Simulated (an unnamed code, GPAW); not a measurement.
# Ballistic transport through benzene-1,4-dithiol between two Ir chains, from relaxation to T(E), part 2 of 4

How well does benzene-1,4-dithiol between two Ir chains conduct once its atoms have relaxed, and how much do cheaper levels lose?

GPAW 26.7.0 and the unnamed code; unnamed-code plane waves; relaxation of the junction with the lead ends held; PAW set soft_1 (the session's first sound run).

So far. Step 2 (Relaxing the atoms): The relaxation lowered the energy of the cell by 2.98 eV.

### Step 3. Plane-wave reference (PBE)

Plane waves give the reference curve, free of the bias of atom-centred orbitals.

This step: unnamed-code plane waves; Landauer transmission by layers, zero bias; PAW set soft_1 (unnamed code).

Contents of input.yaml:

```yaml
crystal:
  lattice:
    - [11.4432673891, 0.0, 0.0]
    - [0.0, 9.0, 0.0]
    - [0.0, 0.0, 43.3989756603]
  atoms:
    - { symbol: Ir, position: [0.5, 0.5, 0.0264983213] }
    - { symbol: Ir, position: [0.5, 0.5, 0.0794949638] }
    - { symbol: Ir, position: [0.5, 0.5, 0.1324916064] }
    - { symbol: Ir, position: [0.5, 0.5, 0.1854882489] }
    - { symbol: Ir, position: [0.5, 0.5, 0.2384848915] }
    - { symbol: Ir, position: [0.5, 0.5, 0.291481534] }
    - { symbol: Ir, position: [0.4000728898, 0.5037518667, 0.337724481] }
    - { symbol: Ir, position: [0.4795604416, 0.5022440626, 0.3861983584] }
    - { symbol: S, position: [0.3930683839, 0.5037392842, 0.4314392613] }
    - { symbol: H, position: [0.6456240878, 0.5035458618, 0.4572447419] }
    - { symbol: C, position: [0.4606085319, 0.5034148036, 0.4685781175] }
    - { symbol: C, position: [0.5811407049, 0.5034047653, 0.4757329858] }
    - { symbol: H, position: [0.28742748, 0.5034143045, 0.4889820544] }
    - { symbol: C, position: [0.3810211298, 0.5033370727, 0.4937607311] }
    - { symbol: C, position: [0.6188530726, 0.5033491436, 0.5062044089] }
    - { symbol: H, position: [0.7124440579, 0.5034430975, 0.5109840204] }
    - { symbol: C, position: [0.4187335594, 0.5031822286, 0.5242321696] }
    - { symbol: C, position: [0.5392675956, 0.5032006455, 0.531385119] }
    - { symbol: H, position: [0.3542402496, 0.5031328584, 0.5427180514] }
    - { symbol: S, position: [0.6068351648, 0.5032240778, 0.5685223308] }
    - { symbol: Ir, position: [0.5204084952, 0.501872655, 0.6137687274] }
    - { symbol: Ir, position: [0.5998285938, 0.5030851226, 0.6622495535] }
    - { symbol: Ir, position: [0.5, 0.5, 0.708518466] }
    - { symbol: Ir, position: [0.5, 0.5, 0.7615151085] }
    - { symbol: Ir, position: [0.5, 0.5, 0.8145117511] }
    - { symbol: Ir, position: [0.5, 0.5, 0.8675083936] }
    - { symbol: Ir, position: [0.5, 0.5, 0.9205050362] }
    - { symbol: Ir, position: [0.5, 0.5, 0.9735016787] }
kpoints:
  mp_grid: { grid: [1, 1, 2] }
hamiltonian:
  xc: pbe
  pseudopotentials: { kind: paw, paw: { folder: soft_1 } }
scf:
  occupations: { method: fermi_dirac, width: 0.1 }
output:
  transmission:
    leads: [[0, 1]]
    e_range: [-2, 2]
    de: 0.025
    kmesh: [1, 1]
    reduced_basis: true
  write_potential: true
  write_density: true
  volumetric_format: npy
```

The run is started by

```bash
$ dft run input.yaml --threads 4 --pin off --max-ram 8192MiB --backend cpu --events-out ev --progress --plain --runs-dir out
```

Numbers of over 12 decimals in the logs are rounded to 6 here.

Output:

```text
[...]
Crystal: 28 atoms, lattice volume = 4469.635 Å³
Basis set: ecut = 420 eV, 87289 PW (Γ)
Bands: 188, of which v1, the nominal top of the filled ones, is band 156 counted from 1 (155 counted from 0)
Symmetry: 1 space group operations
[...]
k-points: 2
[...]
SCF iter   1: F=—  HF=-194313.730162 eV  |F-HF|=—  |Δ(HF+E_count)|=         —  Δρ=2.67e-2  dr2=5.62e1  ethr=3.10e-3  ⟨swp⟩=8.0  Hψ=1545  notcnv=0  defer=2
[...]
SCF iter  12: F=-194303.626068 eV  HF=-194303.626068 eV  |F-HF|=7.86e-9  |Δ(HF+E_count)|=   2.90e-7  Δρ=1.06e-6  dr2=9.51e-8  ethr=3.21e-11  ⟨swp⟩=14.0  Hψ=1404  notcnv=0
SCF 1 converged in 12 iterations: F = -194303.626068 eV  dr2 = 9.51e-8
[...]
transmission: 8 of 79 steps passed
transmission: 16 of 79 steps passed
[...]
transmission: 79 of 79 steps passed
WARN: The input density's exchange-correlation potential varies sharply where the density is thin. Do not read a vacuum level from v_tot or v_xc, or from such a field of the output density. On a cell that repeats whose density bears no net charge and no dipole along the vacuum's axis use v_es (v_loc + v_h of the components); under efield.dipole_correction with no amplitude use v_es + v_field, which holds any external [...]
SCF converged after 12 iterations
the last check of whether an eigenvalue changes by more than its tolerance under the output density was not made (no_room)
Free energy (F): -194303.626068 eV
[...]
Internal energy: -194302.077466 eV  (E = F + TS)
E sigma→0 (E₀):  -194302.851767 eV
Entropy (-TS):   -1.548602 eV (-55.307 meV/atom)
Fermi energy:    -3.677745 eV
[...]
--- Band table (eV) ---
  k-point 0: bands = [... 152 lower, -3.7743, -3.7732, -3.7388, -3.6577, -3.6496, -3.6453, -3.6397, -3.6292, ... 28 higher]
  k-point 1: bands = [... 152 lower, -3.8122, -3.7725, -3.7381, -3.7344, -3.6536, -3.6495, -3.6434, -3.5257, ... 28 higher]
--- Transmission ---
  basis      : 905 plane waves across, 79 finite elements along
  points     : 1, standing for a mesh of 1 x 1
  filling    : by the input's occupations and mesh, since the crystals that have channels conduct as metals do. If one of these is a semiconductor, that mesh has misplaced its level
  energies   : 161 from -2.000000 to 2.000000 eV about the Fermi level, 0.025000 eV apart; the leads are filled to 0.000000 eV, and channels, transmission and decay are at 0.000000 eV
  crystal 0  : Ir1, at the sites [0, 1], period 2.3000 Å, over 27.60 Å; its Hamiltonian steps by up to 13.1 meV
    offset         : up to 0.0000 Å between an atom of the period and one for which it stands
    filled         : 7.6 meV over the level at which it is neutral
    channels       : 6.000000e0 a spin
    conductance    : 4.3544e14 S/m² at 300 K; may be off by some 0.0 % by where its bands' edges are placed, 0.9 % from the distance to neutral
  junction   : crystal 0 to crystal 0, 0.70 to 41.80 Å
    transmission   : 9.754246e-1 a spin
    conductance    : 7.3366e13 S/m² at 300 K (7.3208e13 on every other energy)
    error estimate : 0.2 % from the energy spacing and 0.0 % from band edges of the leads and from resonances (wavevectors taken as independent; lower de), 1.8 % from the steps of its leads' Hamiltonians or their offsets (lay more layers), 0.2 % from the distance to neutral
    resistance     : 1.1334e-2 Ω µm² beyond half of each lead's own
```

Elapsed: 85 min, on 4 threads of Arm Neoverse V1, shared host; peak memory 6.9 GiB.

This step gave:

| Property | Result |
| --- | --- |
| free energy | -194303.6261 eV |
| lead level | 0 eV from the Fermi level |
| transmission at the Fermi level (one spin) | 0.9754 |
| open channels of the lead at the Fermi level (one spin) | 6 |
| step of the potential along the lead | 13.1 meV |
| offset of the lead | 0 Å |
| filling of the lead less its bulk value, in size | 7.6 meV |
| conductance | 0.9752 G₀ |

One spin. Transmission, zone mean against energy, zero at the Fermi level:

```csv
energy (eV),"transmission, zone mean"
-2.000,0.884
-1.800,0.835
-1.600,0.965
-1.525,1.00
-1.400,0.619
-1.200,0.0711
-1.000,0.0233
-0.800,0.138
-0.600,0.219
-0.400,0.427
-0.200,0.947
-0.125,1.00
0.000,0.975
0.200,0.748
0.350,1.000
0.400,0.937
0.575,1.00
0.600,0.933
0.800,0.0498
1.000,0.00927
1.200,0.00445
1.400,0.00337
1.600,0.00303
1.800,0.00260
2.000,0.00164
```

One spin. Open channels, zone mean against energy, zero at the Fermi level:

```csv
energy (eV),"open channels, zone mean"
-2.000,3
-1.900,4
-1.800,4
-1.700,4
-1.600,4
-1.500,4
-1.400,6
-1.300,6
-1.200,6
-1.100,6
-1.000,6
-0.900,6
-0.800,6
-0.700,6
-0.600,6
-0.500,6
-0.400,6
-0.300,6
-0.200,6
-0.100,6
0.000,6
0.100,4
0.200,4
0.300,4
0.400,4
0.500,4
0.600,4
0.700,4
0.800,4
0.900,4
1.000,3
1.100,3
1.200,3
1.300,3
1.400,3
1.500,3
1.600,3
1.700,3
1.800,3
1.900,3
2.000,3
```

Crystal 0, spin -, k parallel (0, 0); distinct values, listed up to 1.5 1/Å. The Im kz of the slowest decaying states by energy, zero at the Fermi level:

```csv
energy (eV),decay 1 (Å⁻¹),decay 2 (Å⁻¹),decay 3 (Å⁻¹),decay 4 (Å⁻¹)
-2.000,0.0281,0.550,0.550,1.31
-1.800,0.446,0.447,1.29,1.31
-1.600,0.302,0.302,1.27,1.29
-1.400,1.25,1.27,1.34,1.43
-1.200,1.23,1.25,1.32,1.41
-1.000,1.21,1.23,1.30,1.39
-0.800,1.19,1.21,1.27,1.37
-0.600,1.16,1.19,1.25,1.35
-0.400,1.14,1.17,1.23,1.33
-0.200,1.12,1.14,1.21,1.31
0.000,1.10,1.12,1.19,1.29
0.200,0.245,0.245,1.07,1.10
0.400,0.368,0.368,1.05,1.08
0.600,0.451,1.02,1.05,1.12
0.800,0.515,0.515,0.998,1.03
1.000,0.100,0.567,0.972,1.00
1.200,0.200,0.611,0.946,0.977
1.400,0.260,0.648,0.919,0.952
1.600,0.305,0.681,0.681,0.892
1.800,0.341,0.709,0.709,0.864
2.000,0.372,0.735,0.735,0.836
```

Crystal 0, spin -, k parallel (0, 0). The Re kz of states that move upwards by energy, zero at the Fermi level:

```csv
energy (eV),channel 1 (Å⁻¹),channel 2 (Å⁻¹),channel 3 (Å⁻¹),channel 4 (Å⁻¹),channel 5 (Å⁻¹),channel 6 (Å⁻¹)
-2.0000,-0.681,-0.680,0.707,-,-,-
-1.7500,-0.640,-0.639,0.292,0.728,-,-
-1.5000,-0.601,-0.600,0.415,0.750,-,-
-1.2500,-0.563,-0.562,0.338,0.338,0.511,0.772
-1.0000,-0.526,-0.525,0.527,0.528,0.592,0.796
-0.7500,-0.488,-0.488,0.662,0.682,0.682,0.822
-0.5000,-0.452,-0.451,0.722,0.827,0.827,0.855
-0.2500,-0.416,-0.415,0.770,0.898,0.984,0.985
0.0000,-0.380,-0.379,0.806,0.952,1.21,1.21
0.2500,-0.344,-0.343,0.835,1.02,-,-
0.5000,-0.308,-0.307,0.859,1.09,-,-
0.7500,-0.271,-0.270,0.881,1.19,-,-
1.0000,-0.233,-0.232,0.902,-,-,-
1.2500,-0.194,-0.193,0.922,-,-,-
1.5000,-0.153,-0.152,0.941,-,-,-
1.7500,-0.108,-0.106,0.960,-,-,-
2.0000,-0.0497,-0.0472,0.979,-,-,-
```

The electrostatic potential energy of an electron (with the applied field's), less the Fermi level, planar mean oscillates, so the rows of the table below give means over windows of 2.17 Å about each position, cut where the curve ends. Its first 14 maxima inside the range that stand out by 2 % of the span (Å: eV): 2.3: 5.36, 4.6: 5.34, 6.9: 5.32, 9.3: 5.27, 11.4: 5.17, 13.6: 4.73, 15.8: 4.78, 17.8: 4.70, 19.5: 4.38, 21.0: 3.50, 22.4: 3.49, 23.9: 4.38, 25.6: 4.70, 27.6: 4.79. Its first 14 minima: 1.2: 3.87, 3.5: 3.86, 5.8: 3.85, 8.1: 3.82, 10.4: 3.76, 12.7: 3.60, 14.6: 3.50, 16.8: 3.47, 18.8: 3.94, 20.5: 3.30, 21.7: 3.38, 22.9: 3.30, 24.6: 3.94, 26.6: 3.47.

Electrostatic potential energy of an electron (with the applied field's), less the Fermi level, planar mean against z; means over each step:

```csv
z (Å),"electrostatic potential energy of an electron (with the applied field's), less the Fermi level, planar mean (eV)"
1.08,4.57
3.25,4.56
5.42,4.56
7.59,4.55
9.77,4.51
11.93,4.41
14.11,4.07
16.27,4.10
18.45,4.27
20.62,3.62
22.79,3.62
24.95,4.27
27.12,4.10
29.30,4.07
31.46,4.41
33.63,4.51
35.80,4.55
37.98,4.56
40.15,4.56
42.31,4.51
```

The valence density, planar mean oscillates, so the rows of the table below give means over windows of 2.31 Å about each position, cut where the curve ends. Its first 14 maxima inside the range that stand out by 2 % of the span (Å: e/Å³): 1.2: 0.142, 3.5: 0.142, 5.8: 0.142, 8.1: 0.141, 10.4: 0.141, 12.6: 0.140, 14.6: 0.142, 16.8: 0.144, 18.5: 0.0371, 21.1: 0.0737, 22.3: 0.0737, 24.9: 0.0371, 26.6: 0.144, 28.8: 0.142. Its first 14 minima: 2.3: 0.0218, 4.6: 0.0218, 6.9: 0.0220, 9.3: 0.0220, 11.4: 0.0224, 13.6: 0.0305, 15.8: 0.0270, 17.8: 0.0259, 19.4: 0.0332, 21.7: 0.0689, 24.0: 0.0332, 25.6: 0.0259, 27.6: 0.0270, 29.8: 0.0304.

Table of valence density, planar mean by z; means over each step:

z (Å), valence density, planar mean (e/Å³) and a bar from the least value:
```
     1.16      0.072 ####################
     3.46      0.072 ####################
     5.77      0.072 ####################
     8.08      0.072 ####################
    10.39      0.072 ####################
    12.70      0.074 #####################
    15.01      0.076 #######################
    17.32      0.073 #####################
    19.63      0.047 #####
    21.94      0.071 ####################
    24.25      0.039 
    26.56      0.074 #####################
    28.87      0.075 ######################
    31.18      0.072 ####################
    33.49      0.072 ####################
    35.80      0.072 ####################
    38.11      0.072 ####################
    40.42      0.072 ####################
    42.73      0.088 ##############################
```

T at the Fermi level is 0.975 of 6 open channels a spin, without spin-orbit coupling, which is large for these atoms.

### Step 4. Double-zeta polarised basis

Localised orbitals split the wire into layers that couple to their neighbours alone, which is what the Green's function method needs; double zeta with polarisation is the usual level for numbers.

This step: GPAW LCAO, PAW setups; Landauer transmission from Green's functions with principal layers (ASE), zero bias (GPAW 26.7.0).

Contents of run.py:

```python
import json
import numpy as np
from ase import Atoms
from ase.transport.calculators import TransportCalculator
from gpaw import GPAW, FermiDirac
from gpaw.lcao.tools import get_lcao_hamiltonian
from scipy.linalg import eigh

# The junction with lead layers at both ends, along the third cell vector
device = Atoms(
    ['Ir', 'Ir', 'Ir', 'Ir', 'Ir', 'Ir', 'Ir', 'Ir', 'S', 'H', 'C', 'C', 'H', 'C', 'C', 'H', 'C', 'C', 'H', 'S', 'Ir', 'Ir', 'Ir', 'Ir', 'Ir', 'Ir', 'Ir', 'Ir'],
    positions=[
        [5.72163, 4.50000, 1.15000],
        [5.72163, 4.50000, 3.45000],
        [5.72163, 4.50000, 5.75000],
        [5.72163, 4.50000, 8.05000],
        [5.72163, 4.50000, 10.35000],
        [5.72163, 4.50000, 12.65000],
        [4.57814, 4.53377, 14.65690],
        [5.48774, 4.52020, 16.76061],
        [4.49799, 4.53365, 18.72402],
        [7.38805, 4.53191, 19.84395],
        [5.27087, 4.53073, 20.33581],
        [6.65015, 4.53064, 20.64632],
        [3.28911, 4.53073, 21.22132],
        [4.36013, 4.53003, 21.42871],
        [7.08170, 4.53014, 21.96875],
        [8.15269, 4.53099, 22.17618],
        [4.79168, 4.52864, 22.75114],
        [6.17098, 4.52881, 23.06157],
        [4.05367, 4.52820, 23.55341],
        [6.94418, 4.52902, 24.67329],
        [5.95517, 4.51685, 26.63693],
        [6.86400, 4.52777, 28.74095],
        [5.72163, 4.50000, 30.74898],
        [5.72163, 4.50000, 33.04898],
        [5.72163, 4.50000, 35.34898],
        [5.72163, 4.50000, 37.64898],
        [5.72163, 4.50000, 39.94898],
        [5.72163, 4.50000, 42.24898]],
    cell=[[11.44327, 0.0, 0.0], [0.0, 9.0, 0.0], [0.0, 0.0, 43.39898]],
    pbc=True)

# One principal layer of the lead: the first 5 atoms of the device
lead = Atoms(
    ['Ir', 'Ir', 'Ir', 'Ir', 'Ir'],
    positions=[
        [5.72163, 4.50000, 1.15000],
        [5.72163, 4.50000, 3.45000],
        [5.72163, 4.50000, 5.75000],
        [5.72163, 4.50000, 8.05000],
        [5.72163, 4.50000, 10.35000]],
    cell=[[11.44327, 0.0, 0.0], [0.0, 9.0, 0.0], [0.0, 0.0, 11.5]],
    pbc=True)

settings = dict(mode='lcao', basis='dzp', xc='PBE', h=0.2,
                occupations=FermiDirac(0.1), maxiter=250,
                mixer=dict(beta=0.1, nmaxold=8, weight=100.0),
                convergence=dict(density=0.0001))
energies = np.arange(-2, 2 + 1e-9, 0.025)
eta = 0.0001
n1, n2 = 1, 1
# k and -k transmit alike, so half of the mesh across the current serves
mesh = [(i, j) for i in range(n1) for j in range(n2) if (i, j) <= (-i % n1, -j % n2)]
weights = np.array([1 if (i, j) == (-i % n1, -j % n2) else 2 for i, j in mesh]) / (n1 * n2)

# [... helper functions left out ...]
fermi_lead = ground_state(lead, (1, 1, 10), 'lead.txt')
fermi_device = ground_state(device, (1, 1, 2), 'device.txt')
# [... loop over the mesh left out, but for ...]
        # Shift the lead onto the potential of the device's first layer
        shift = ((H[:, 0, 0] - H0[:, 0, 0]) / S0[0, 0]).real.mean()
# [...]
kT = 8.617333e-5 * 300
bias = [0.1, 0.2, 0.5, 1.0, 1.5, 2.0]
# [... integrals and printing left out ...]
```

The run is started by

```bash
$ OMP_NUM_THREADS=1 OPENBLAS_NUM_THREADS=1 python run.py
```

Output:

```text
basis functions: device 556, principal layer 135
Fermi level: lead -4.2038 eV, device -3.9272 eV; lead shifted by -0.0090 eV
largest coupling past the next layer 1.48e-06 eV, largest misfit of the first layer 0.113 eV
  E-E_F (eV)   T (one spin)  [channel counts left out]
    -2.000    8.2560e-01
    -1.975    8.1635e-01
    -1.950    8.0924e-01
    -1.925    8.0430e-01
    -1.900    8.0147e-01
    -1.875    8.0096e-01
    -1.850    8.0227e-01
    -1.825    8.0596e-01
    -1.800    8.1212e-01
    -1.775    8.2105e-01
    -1.750    8.3310e-01
    -1.725    8.4868e-01
    -1.700    8.6793e-01
    -1.675    8.9077e-01
    -1.650    9.1653e-01
    -1.625    9.4369e-01
[...]
1.825    2.0168e-03
     1.850    1.8325e-03
     1.875    1.6283e-03
     1.900    1.4014e-03
     1.925    1.1439e-03
     1.950    9.6792e-04
     1.975    8.9838e-04
     2.000    8.5225e-04
conductance at 300 K: 0.95558 G0 a cell; thermopower 2.309 uV/K
current from the zero-bias T(E) at 0.1 V: 7.3905 uA
current from the zero-bias T(E) at 0.2 V: 14.665 uA
current from the zero-bias T(E) at 0.5 V: 34.472 uA
current from the zero-bias T(E) at 1.0 V: 58.286 uA
current from the zero-bias T(E) at 1.5 V: 69.668 uA
current from the zero-bias T(E) at 2.0 V: 71.449 uA
```

Numbers from this step:

```
conductance                                    : 0.9556 G₀
largest coupling past the next principal layer : 1.48e-6 eV
largest misfit of the first principal layer    : 0.1133 eV
shift that aligns the lead                     : -0.009028 eV
basis functions of the junction                : 556
basis functions of a principal layer           : 135
transmission at the Fermi level (one spin)     : 0.9555
```

One spin. The transmission, zone mean by energy, zero at the Fermi level:

```csv
energy (eV),"transmission, zone mean"
-2.000,0.826
-1.900,0.801
-1.800,0.812
-1.700,0.868
-1.600,0.970
-1.550,1.00
-1.500,0.984
-1.400,0.692
-1.300,0.249
-1.200,0.0843
-1.100,0.0490
-1.000,0.0471
-0.900,0.0608
-0.800,0.0862
-0.700,0.109
-0.600,0.128
-0.500,0.168
-0.400,0.263
-0.300,0.496
-0.200,0.859
-0.100,0.989
0.000,0.956
0.100,0.906
0.200,0.788
0.300,0.992
0.400,0.803
0.500,0.861
0.550,0.951
0.600,0.595
0.700,0.102
0.800,0.0285
0.900,0.0123
1.000,0.00711
1.100,0.00502
1.200,0.00406
1.300,0.00360
1.400,0.00335
1.500,0.00319
1.600,0.00301
1.700,0.00269
1.800,0.00218
1.900,0.00140
2.000,8.5e-4
```

Not self-consistent under bias; the bias window is split evenly. Table of current through one cell, from the zero-bias transmission by bias:

```csv
bias (V),"current through one cell, from the zero-bias transmission (μA)"
0.100,7.39
0.200,14.7
0.500,34.5
1.000,58.3
1.500,69.7
2.000,71.4
```

Table of transmission of the three most open eigenchannels by energy, zero at the Fermi level:

```csv
energy (eV),channel 1,channel 2,channel 3
-2.000,0.759,0.0657,4.0e-4
-1.900,0.731,0.0700,4.2e-4
-1.800,0.743,0.0683,3.9e-4
-1.700,0.811,0.0563,3.6e-4
-1.600,0.934,0.0354,2.7e-4
-1.500,0.978,0.00571,6.6e-5
-1.400,0.691,2.6e-4,2.8e-5
-1.300,0.248,7.2e-4,4.1e-4
-1.200,0.0830,7.3e-4,5.1e-4
-1.100,0.0476,9.8e-4,4.7e-4
-1.000,0.0449,0.00175,4.1e-4
-0.900,0.0563,0.00412,3.7e-4
-0.800,0.0753,0.0105,3.7e-4
-0.700,0.0916,0.0171,4.0e-4
-0.600,0.115,0.0127,4.9e-4
-0.500,0.161,0.00621,6.7e-4
-0.400,0.259,0.00297,9.4e-4
-0.300,0.494,0.00157,0.00118
-0.200,0.857,0.00125,8.9e-4
-0.100,0.987,1.0e-3,5.3e-4
0.000,0.955,5.8e-4,3.3e-4
0.100,0.905,2.3e-4,1.2e-4
0.200,0.788,5.1e-4,7.3e-5
0.300,0.991,8.8e-4,4.2e-5
0.400,0.802,0.00119,2.6e-5
0.500,0.859,0.00147,1.6e-5
0.600,0.594,0.00167,9.8e-6
0.700,0.0997,0.00193,5.3e-6
0.800,0.0264,0.00208,1.9e-6
0.900,0.0105,0.00178,1.8e-8
1.000,0.00542,0.00169,3.6e-8
1.100,0.00332,0.00171,5.7e-8
1.200,0.00230,0.00176,7.3e-8
1.300,0.00186,0.00174,8.3e-8
1.400,0.00193,0.00142,8.2e-8
1.500,0.00198,0.00122,7.1e-8
1.600,0.00194,0.00106,4.9e-8
1.700,0.00179,9.0e-4,2.4e-8
1.800,0.00153,6.6e-4,5.9e-9
1.900,0.00121,1.9e-4,1.1e-10
2.000,8.5e-4,9.9e-12,0
```

At the Fermi level T is 0.956 against 0.975 in plane waves. Couplings past the next layer reach 1.5e-6 eV, small enough to drop; the matrix elements of the cell's first layer differ from the bulk lead's by up to 0.11 eV. That layer keeps its own values in the calculation, and only beyond it is the lead taken as perfect. The Fermi levels of lead and junction count from different zeros of potential, one for each periodic cell; with both set to zero, the small remaining shift is what aligns them. Without spin-orbit coupling, which is large for these atoms, channel counts and T are those of the scalar-relativistic bands. By hand: G = 0.9556 × 77.48 μS = 74.0 μS, a resistance of 13.5 kΩ; at 0.1 V a linear junction would pass 7.40 μA, and the integral over the bias window gives 7.39 μA.

(Part 2 of 4 ends here.)

[Logs are printed without paths, hosts, clocks, repeated set-up lines and the standing remarks that a program may print on its own settings, such as how far it seeks lower states.]

[Hosts, paths, dates, database ids (printed as entryN), source tags and the programs' standing remarks are cut or masked in the printed files.]
